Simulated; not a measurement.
## antiNiAs-structured LuSb: what the numbers say

Computed with an electronic-structure code (plane waves, PAW, 420 eV cutoff): PBE, scalar-relativistic, no spin polarisation, Γ-centred 8×8×6 mesh, 0.05 eV Gaussian smearing; PAW files: the program's generated set soft_2.

This is a trial structure: such lanthanide and actinide compounds mostly take the rock-salt structure.

The relaxed structure (symmetry read at 0.01 Å). Symmetry: P6_3/mmc, No. 194, hexagonal system. The conventional cell has a = 4.310 Å, b = 4.310 Å, c = 7.044 Å, α = 90.00°, β = 90.00°, γ = 120.00°. Around Lu (site symmetry -6m2) lie 6 Sb at 3.05 Å. Sb (site symmetry -3m) has 6 Lu at 3.05 Å as nearest neighbours. (Shells end 15 % past the nearest neighbour.)

Results at this level of theory:

| Quantity | Value |
| --- | --- |
| Volume | 28.33 Å³/atom |
| Band gap | zero (metallic) |
| Density of states at the Fermi level | about 0.2 states/(eV·atom) |
| Bader charges | Lu 1.50; Sb -1.50 e |
| f electrons (orthogonalised atomic orbitals) | Lu 13.99 |
| Formation energy from the elements (0 K, uncorrected) | -0.81 eV/atom |
| Bulk modulus (Birch–Murnaghan) | 57 GPa |
| Pressure derivative B0′ | 5.4 |

Question: Should it be a metal or an insulator?

Answer: Formal charges Lu³⁺, Sb³⁻ balance and leave closed shells on every ion, yet the run finds no gap: the anions' valence bands overlap the cations' empty bands by 0.5 eV on the mesh. A better functional would shrink the overlap, but with one this large it would likely leave a semimetal or metal.

Bader charges against formal ones: Lu +1.50 (+3), Sb −1.50 (−3). The cations give up 50 % of the formal charge; Bader charges stay under formal ones because the anions' density reaches into the cations' basins, the more so the higher the formal charge and the softer the anion.

Question: How stiff is it, in energy terms?

Answer: B0·V0 = 57.3 GPa × 28.33 Å³ = 10.13 eV/atom sets the scale: near the minimum ΔE ≈ ½ B0 V0 x², with x = V/V0 − 1, and a pressure of 0.6 GPa squeezes the volume by about 1 %. At the ends of the curve: x = −5.5 % predicts 15.2 meV/atom and the run gives 17.2; x = +10.0 % predicts 51.0 meV/atom and the run gives 41.6. Compression costs more and expansion less than the parabola says, since the crystal stiffens as it shrinks; B0′ measures that.

These numbers lack spin–orbit coupling.

Wall-clock times with 4 atoms in the input, where recorded: PBE fixed-volume relaxation (7 runs), 12 to 26 s each; PBE single point, 28 s. They ran on 2 threads of Intel Xeon 6975P-C (Granite Rapids). Launch command: `dft run input.yaml --threads 2 --pin off --max-ram 2662MiB --backend cpu --events-out ev --progress --plain --runs-dir out`. Each time covers all that its run computed. The hosts were shared with other jobs. The program was a development build.
